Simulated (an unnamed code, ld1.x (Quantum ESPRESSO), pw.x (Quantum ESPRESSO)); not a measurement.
From atom to crystal: TM potential for Tl

thallium, norm-conserving Troullier–Martins (Kleinman–Bylander form), made with ld1.x (Quantum ESPRESSO) 7.5 (LDA (PW92), scalar-relativistic). Core [Xe] 4f14 5d10, reference 6s1 6p0 (charge +2). Waves: 6s (bound): rc 1.60 bohr; 6p (bound, empty): rc 1.90 bohr. Local part: all-electron potential smoothed inside 1.25 bohr (lloc = -1). Core correction: none.

Atomic tests: cutoffs needed: 30 Ry and 90 Ry (the cutoffs (Ry, on a coarse ladder) from which the occupation-weighted sum of valence levels, in a spherical-Bessel basis at the reference potential, stays within 10 and 1 mRy of its value at 400 Ry); ghost test: ghost states, extra bound levels that the all-electron valence spectrum of the same l lacks: s at -195.0 eV, p at -82.2 eV, d at -56.7 eV; a true bound ghost makes a file unfit for plane-wave use (spherical-Bessel basis up to 400 Ry, 20 bohr box); largest excitation error: +479 meV (all-electron minus pseudo) for 6s0 6p3, out of 7 test configurations.

Crystal test: bcc Tl in pw.x 7.5, no spin, 12³ k-points, Fermi–Dirac smearing 0.01 Ry, cutoffs 110/440 Ry. The reference is all-electron LAPW (unnamed code) with the same functional, mesh and smearing; V0 and B0 come from Birch–Murnaghan fits to the pressures at five volumes. Errors are pseudo minus all-electron; Δ is the rms difference of the E(V) curves that follow from these fits, minima aligned, over ±6 % about the mean V0. Mesh and smearing are coarse, so the numbers serve the comparison and aren't converged zero-temperature values; the lattice is a test structure that the element need not adopt.

```csv
V (Å³/atom),P all-electron (GPa),P pseudo (GPa)
26.120,2.15,-20.28
26.808,0.85,-18.84
27.495,-0.27,-17.52
28.182,-1.21,-16.33
28.870,-2.01,-15.25
```

All-electron: a0 = 3.795 Å (V0 = 27.32 Å³/atom), B0 = 42.4 GPa.

Pseudopotential: mean pressure error (GPa): -17.55. The pressure does not cross zero within the volumes sampled, so no fit is given. This is a poor potential for the solid. The pseudo pressure rises with volume over the whole range, a mechanical instability. Note: ghost states, extra bound levels that the all-electron valence spectrum of the same l lacks: s at -195.0 eV, p at -82.2 eV, d at -56.7 eV. A true bound ghost makes a file unfit for plane-wave use.

Question: At the middle volume, how do free energy and pressure move when the wave cutoff is lowered (ecutrho kept at four times it)?

Answer:

```csv
cutoff (Ry),shift of F (meV/atom),shift of P (GPa)
50,+3783.6,-60.95
66,+1090.3,-23.58
88,+78.7,-4.75
```

Input at the middle volume:

```
&control
  calculation='scf', prefix='x', pseudo_dir='./', outdir='./tmp', tstress=.true., disk_io='none'
/
&system
  ibrav=0, nat=1, ntyp=1, ecutwfc=110, ecutrho=440, nbnd=8,
  occupations='smearing', smearing='fd', degauss=0.01
/
&electrons
  conv_thr=1e-09, mixing_beta=0.4, electron_maxstep=70
/
ATOMIC_SPECIES
Tl 1.0 Tl.UPF
CELL_PARAMETERS angstrom
  -1.90136098 1.90136098 1.90136098
  1.90136098 -1.90136098 1.90136098
  1.90136098 1.90136098 -1.90136098
ATOMIC_POSITIONS crystal
Tl 0.0000 0.0000 0.0000
K_POINTS automatic
12 12 12 0 0 0
```

```bash
pw.x < Tl.scf.in > Tl.scf.out
```

Lines of the output:

```
Message from routine setup:
     using ibrav=0 with symmetry is DISCOURAGED, use correct ibrav instead
     lattice parameter (alat)  =       6.2233  a.u.
     unit-cell volume          =     185.5455 (a.u.)^3
     number of electrons       =         3.00
     number of Kohn-Sham states=            8
     kinetic-energy cutoff     =     110.0000  Ry
     charge density cutoff     =     440.0000  Ry
     scf convergence threshold =      1.0E-09
     Exchange-correlation= PW
     number of k points=    72  Fermi-Dirac smearing, width (Ry)=  0.0100
     iteration #  1     ecut=   110.00 Ry     beta= 0.40
     total energy              =     -28.62795837 Ry
     estimated scf accuracy    <      10.94231062 Ry
     iteration #  2     ecut=   110.00 Ry     beta= 0.40
     total energy              =     -25.77791340 Ry
     estimated scf accuracy    <       3.63423138 Ry
     iteration #  3     ecut=   110.00 Ry     beta= 0.40
     total energy              =     -26.42125460 Ry
     estimated scf accuracy    <       0.60115466 Ry
     iteration #  4     ecut=   110.00 Ry     beta= 0.40
     total energy              =     -26.30963661 Ry
     estimated scf accuracy    <       0.34425143 Ry
     iteration #  5     ecut=   110.00 Ry     beta= 0.40
     total energy              =     -26.29901934 Ry
     estimated scf accuracy    <       0.05558802 Ry
     iteration #  6     ecut=   110.00 Ry     beta= 0.40
     total energy              =     -26.37446680 Ry
     estimated scf accuracy    <       0.02077779 Ry
     iteration #  7     ecut=   110.00 Ry     beta= 0.40
     total energy              =     -26.32749655 Ry
     estimated scf accuracy    <       0.12324419 Ry
     iteration #  8     ecut=   110.00 Ry     beta= 0.40
     total energy              =     -26.33170297 Ry
     estimated scf accuracy    <       0.01839459 Ry
     [... 13 iterations left out ...]
     iteration # 22     ecut=   110.00 Ry     beta= 0.40
     c_bands:  2 eigenvalues not converged
     total energy              =     -26.33019454 Ry
     estimated scf accuracy    <       0.00000050 Ry
     iteration # 23     ecut=   110.00 Ry     beta= 0.40
     c_bands:  2 eigenvalues not converged
     total energy              =     -26.33019846 Ry
     estimated scf accuracy    <       0.00000058 Ry
     iteration # 24     ecut=   110.00 Ry     beta= 0.40
     total energy              =     -26.33020323 Ry
     estimated scf accuracy    <       0.00001669 Ry
     iteration # 25     ecut=   110.00 Ry     beta= 0.40
     total energy              =     -26.33019053 Ry
     estimated scf accuracy    <       0.00002398 Ry
     iteration # 26     ecut=   110.00 Ry     beta= 0.40
     total energy              =     -26.33019452 Ry
     estimated scf accuracy    <       0.00000006 Ry
     iteration # 27     ecut=   110.00 Ry     beta= 0.40
     total energy              =     -26.33019451 Ry
     estimated scf accuracy    <       0.00000006 Ry
     iteration # 28     ecut=   110.00 Ry     beta= 0.40
     total energy              =     -26.33019449 Ry
     estimated scf accuracy    <       0.00000003 Ry
     iteration # 29     ecut=   110.00 Ry     beta= 0.40
     c_bands:  2 eigenvalues not converged
     the Fermi energy is    -6.4966 ev
!    total energy              =     -26.33019450 Ry
     estimated scf accuracy    <          5.8E-10 Ry
     smearing contrib. (-TS)   =      -0.01177041 Ry
     The total energy is F=E-TS. E is the sum of the following terms:
     one-electron contribution =     -25.37069572 Ry
     hartree contribution      =       8.39116926 Ry
     xc contribution           =      -4.78105858 Ry
     ewald contribution        =      -4.55783905 Ry
     convergence has been achieved in  29 iterations
          total   stress  (Ry/bohr**3)                   (kbar)     P=     -175.25
     Message from routine punch:
     Nothing written, as per user request (disk_io='none')
```

The run at the middle volume (72 k-points, 29 iterations) took about 60 s on one core of a shared host (Intel(R) Xeon(R) 6975P-C, 192 threads, 378 GiB, load 75).
